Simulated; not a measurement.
NbIr3: single run

input.yaml:

```yaml
crystal:
  lattice:
    - [3.94777512, 0.0, 0.0]
    - [0.0, 3.94777512, 0.0]
    - [0.0, 0.0, 3.94777512]
  atoms:
    - { symbol: Nb, position: [0.0, 0.0, 0.0] }
    - { symbol: Ir, position: [0.0, 0.5, 0.5] }
    - { symbol: Ir, position: [0.5, 0.0, 0.5] }
    - { symbol: Ir, position: [0.5, 0.5, 0.0] }
  symmetry: { tolerance: 0.0003 }
kpoints:
  mp_grid: { grid: [5, 5, 5], shift: [0, 0, 0] }
magnetization:
  noncollinear: true
  spin_orbit: true
scf:
  occupations: { method: fermi_dirac }
hamiltonian:
  pseudopotentials: { kind: paw_fr }
  xc: r2scan
basis:
  ecutwfc: 500
output:
  forces: true
  stress: true
  eigenvalues: true
```

The command:

```bash
dft run input.yaml --threads 1 --pin off --max-ram 2560MiB --backend cpu --events-out ev --progress --plain --runs-dir out
```

Origin of the cell: a known structure type with other elements, at an estimated volume, so it need not be a known compound.

The smearing width isn't typed, so it takes its default of 0.1 eV.

Output (shortened):

```
Pseudopotentials: kind: paw_fr
Pseudopotential: Nb, paw_fr, valence charge 13, recommended cutoff 500 eV (meta_gga), Nb.paw#standard-fr
Pseudopotential: Ir, paw_fr, valence charge 17, recommended cutoff 500 eV (meta_gga), Ir.paw#standard-fr
Functional definition: r2SCAN
  exchange = r2scan_x(k0 = k0, k1 = k1, a1 = a1)
  correlation = r2scan_c
non-collinear run that drives no moment, with spin-orbit: no starting moment large enough to seed its density (crystal.atoms[].spin), no starting occupations that ask for one, no magnetisatio […]
Crystal: 4 atoms, lattice volume = 61.526 Å³
Basis set: ecut = 500 eV, 1551 PW (Γ), exchange–correlation on 120×120×120 points (64 copies of the dense FFT grid, shifted against one another)
Bands: 78, of which v1, the nominal top of the filled ones, is band 64 counted from 1 (63 counted from 0)
Symmetry: 48 space group operations + 48 with time reversal
[… 9 lines left out …]
Initial density: superposition of atomic densities (chi_scale 0.1, normalization cell, long waves kept (reshape's long-wave potential 0.00 eV rms))
Functional: x = r2scan, c = r2scan; τ floored in thin density (d = 2e-4 eV/Å³)
SCF iter   1: F=—  HF=-40333.013557 eV  Δρ=6.44e-2  dr2=2.38e0  dr2_τ=3.60e-2  dr2_m=0.00e0 (ungated)  |M|=0.00e0 ∫|m|=0.00e0 μB
SCF iter   2: F=—  HF=-40332.777731 eV  Δρ=4.78e-2  dr2=1.21e0  dr2_τ=1.11e-2  dr2_m=0.00e0 (ungated)  |M|=0.00e0 ∫|m|=0.00e0 μB  defer=14
SCF iter   3: F=—  HF=-40332.614449 eV  Δρ=8.02e-3  dr2=3.06e-2  dr2_τ=7.65e-4  dr2_m=0.00e0 (ungated)  |M|=0.00e0 ∫|m|=0.00e0 μB  defer=14
SCF iter   4: F=—  HF=-40332.626342 eV  Δρ=4.21e-3  dr2=1.96e-2  dr2_τ=5.56e-4  dr2_m=0.00e0 (ungated)  |M|=0.00e0 ∫|m|=0.00e0 μB  defer=14
SCF iter   5: F=—  HF=-40332.624113 eV  Δρ=9.81e-4  dr2=7.59e-4  dr2_τ=9.15e-5  dr2_m=0.00e0 (ungated)  |M|=0.00e0 ∫|m|=0.00e0 μB  defer=14
SCF iter   6: F=—  HF=-40332.624406 eV  Δρ=4.07e-4  dr2=1.50e-4  dr2_τ=8.15e-7  dr2_m=0.00e0 (ungated)  |M|=0.00e0 ∫|m|=0.00e0 μB  defer=14
SCF iter   7: F=—  HF=-40332.624476 eV  Δρ=9.86e-5  dr2=9.87e-6  dr2_τ=5.53e-8  dr2_m=0.00e0 (ungated)  |M|=0.00e0 ∫|m|=0.00e0 μB  defer=14
SCF iter   8: F=—  HF=-40332.624490 eV  Δρ=1.45e-5  dr2=1.63e-7  dr2_τ=9.40e-10  dr2_m=0.00e0 (ungated)  |M|=0.00e0 ∫|m|=0.00e0 μB  defer=14
SCF iter   9: F=-40332.624490 eV  HF=-40332.624490 eV  Δρ=2.16e-6  dr2=1.81e-9  dr2_τ=4.73e-11  dr2_m=0.00e0 (ungated)  |M|=0.00e0 ∫|m|=0.00e0 μB
SCF 1 converged in 9 iterations: F = -40332.624490 eV  dr2 = 1.81e-9
SCF converged after 9 iterations
Magnetization: |M| = 0.0000 μB,  M = (+0.0000, +0.0000, +0.0000) μB
Absolute magnetization: 0.0000 μB (∫|m|)
  site 0: m = (+0.0000, +0.0000, +0.0000) μB, |m| = 0.0000 μB  (R = 1.15 Å)
  site 1: m = (+0.0000, +0.0000, +0.0000) μB, |m| = 0.0000 μB  (R = 1.15 Å)
  site 2: m = (+0.0000, +0.0000, +0.0000) μB, |m| = 0.0000 μB  (R = 1.15 Å)
  site 3: m = (+0.0000, +0.0000, +0.0000) μB, |m| = 0.0000 μB  (R = 1.15 Å)
Free energy (F): -40332.624490 eV
Harris-Foulkes:  -40332.624490 eV  (|F-HF|=1.90e-9)
Internal energy: -40332.558417 eV  (E = F + TS)
E sigma→0 (E₀):  -40332.591454 eV
Entropy (-TS):   -0.066073 eV (-16.518 meV/atom)
Fermi energy:    22.836135 eV
--- Per-component energies (eV) ---
  E_band       = -468.882539
  E_kinetic    = 2256.020258
  E_local      = -4167.698151  (includes V_loc(G=0)·N_el)
  E_nonlocal   = 312.631333
  E_hartree    = 1552.823071
  E_xc         = -935.197230
  E_vxc        = -1236.446074  (∫ρ·V_xc dr)
  E_paw        = -30738.196116  (= ΣΔE_a)
  E_vpaw       = -816.052927  (= ΣTr[D̂ρ^β])
  E_aug_tail   = -0.000030  (compensation charges beyond the density's cutoff)
  E_vtau       = 77.014919  (kinetic-family band-sum trace: ∫τ·v_τ [+ j·A + Jᵃ·Aᵃ] dr)
  E_ewald      = -8611.748565
  E_core_change = -1.192987  (= ΣΔE_core)
  E_smearing   = -0.066073  (= −TS)
  Σ components = -40332.624490   (vs F -40332.624490, Δ=0.00e0)
--- Forces (eV/Å), atoms counted from 1 ---
  atom   1  Nb    -0.000000     0.000000     0.000000
  atom   2  Ir     0.000000     0.000000    -0.000000
  atom   3  Ir     0.000000    -0.000000    -0.000000
  atom   4  Ir     0.000000     0.000000     0.000000
  max |Σ_I F_I| component: 0.0 eV/Å
--- Stress (GPa, compression-positive) ---
      -11.112166       0.000000       0.000000
        0.000000     -11.112166       0.000000
       -0.000000       0.000000     -11.112166
  P = ⅓ Tr σ = -11.1122 GPa (-111.122 kbar)
```

Caveats: no moments, though an odd count or open d shells may carry them; the k mesh is coarse if the cell is a metal.

Time: 20 s on 1 thread of Arm Neoverse V2, with other jobs on the host, peak memory 0.62 GiB, from the program's own first density.
